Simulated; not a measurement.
## Run, Cs$_{2}$PtI$_{6}$

input.yaml

```yaml
crystal:
  lattice:
    - [0.0, 5.571988, 5.571988]
    - [5.571988, 0.0, 5.571988]
    - [5.571988, 5.571988, 0.0]
  atoms:
    - { symbol: Cs, position: [0.25, 0.25, 0.25] }
    - { symbol: Cs, position: [0.75, 0.75, 0.75] }
    - { symbol: I, position: [0.2392, 0.2392, 0.7608] }
    - { symbol: I, position: [0.7608, 0.7608, 0.2392] }
    - { symbol: I, position: [0.7608, 0.2392, 0.2392] }
    - { symbol: I, position: [0.2392, 0.7608, 0.7608] }
    - { symbol: I, position: [0.2392, 0.7608, 0.2392] }
    - { symbol: I, position: [0.7608, 0.2392, 0.7608] }
    - { symbol: Pt, position: [0.0, 0.0, 0.0] }
  symmetry: { tolerance: 0.0003 }
kpoints:
  mp_grid: { grid: [4, 4, 4], shift: [0, 0, 0] }
  band_path:
    path:
      - [0.0, 0.0, 0.0]
      - [0.5, 0.0, 0.5]
      - [0.625, 0.25, 0.625]
      - [0.375, 0.375, 0.75]
      - [0.0, 0.0, 0.0]
      - [0.5, 0.5, 0.5]
      - [0.5, 0.25, 0.75]
      - [0.5, 0.0, 0.5]
    npoints: 8
magnetization:
  spin_polarized: false
scf:
  occupations: { method: gaussian, width: 0.1005 }
  lower_state_search: "off"
  max_iter: 200
hamiltonian:
  pseudopotentials: { kind: paw }
  xc: r2scan
basis:
  ecutwfc: 500
  fft_grid_basis: typed
output:
  forces: true
  stress: true
  eigenvalues: true
  bader: true
  populations: true
  elf: true
  write_potential: true
  volumetric_format: npy
  dos:
    e_range: [-12, 8]
    de: 0.05
    projected: { site_lists: { Cs: [Cs], I: [I], Pt: [Pt] } }
checkpoint:
  read: saved_state
```

The run starts from an earlier solution of this cell. 

Output (shortened):

```
SCF iter   1: F=-69085.3377 eV  Δρ=8.73e-4  dr2=5.20e-3  dr2_τ=4.90e-4
SCF iter   2: F=-69085.3408 eV  Δρ=5.33e-4  dr2=1.18e-3  dr2_τ=4.16e-4
SCF iter   3: F=-69085.3414 eV  Δρ=2.45e-4  dr2=1.90e-4  dr2_τ=4.52e-5
SCF iter   4: F=-69085.3415 eV  Δρ=4.28e-5  dr2=1.42e-5  dr2_τ=5.44e-7
SCF iter   5: F=-69085.3417 eV  Δρ=2.14e-5  dr2=9.65e-7  dr2_τ=3.44e-7
SCF iter   6: F=-69085.3417 eV  Δρ=3.37e-6  dr2=6.46e-8  dr2_τ=2.36e-9
Free energy (F): -69085.3417 eV
Harris-Foulkes:  -69085.3417 eV  (|F-HF|=1.42e-8)
Internal energy: -69085.3417 eV  (E = F + TS)
E sigma→0 (E₀):  -69085.3417 eV
Entropy (-TS):    0.0000 eV (-0.001 meV/atom)
Fermi energy:    6.2607 eV
--- Per-component energies (eV) ---
  E_band       = -2819.5718
  E_kinetic    = 2059.0722
  E_local      = -17237.3080  (includes V_loc(G=0)·N_el)
  E_nonlocal   = -284.3793
  E_hartree    = 8456.6639
  E_xc         = -1303.4163
  E_vxc        = -1453.8404  (∫ρ·V_xc dr)
  E_paw        = -48697.3034  (= ΣΔE_a)
  E_vpaw       = -2899.8141  (= ΣTr[D̂ρ^β])
  E_aug_tail   =  0.0000  (compensation charges beyond the density's cutoff)
  E_vtau       = 83.3446  (kinetic-family band-sum trace: ∫τ·v_τ [+ j·A + Jᵃ·Aᵃ] dr)
  E_ewald      = -12078.9774
  E_core_change = 0.3066  (= ΣΔE_core)
  E_smearing   =  0.0000  (= −TS)
--- Forces (eV/Å), atoms counted from 1 ---
  atom   1  Cs     0.0000     0.0000     0.0000
  atom   2  Cs     0.0000     0.0000     0.0000
  atom   3  I      0.0000     0.0000     0.2486
  atom   4  I      0.0000     0.0000    -0.2486
  atom   5  I      0.2486     0.0000     0.0000
  atom   6  I     -0.2486     0.0000     0.0000
  atom   7  I      0.0000     0.2486     0.0000
  atom   8  I      0.0000    -0.2486     0.0000
  atom   9  Pt     0.0000     0.0000     0.0000
--- Stress (GPa, compression-positive) ---
        2.2249       0.0000       0.0000
        0.0000       2.2249       0.0000
        0.0000       0.0000       2.2249
  P = ⅓ Tr σ = 2.2249 GPa (22.249 kbar)
```

Origin: a known structure type with other elements, at an estimated volume, so it need not be a known compound.

Run time: the run behind this (9 atoms in its input) took 2.3 min of wall time on one thread (processor not recorded). The program was a development build.
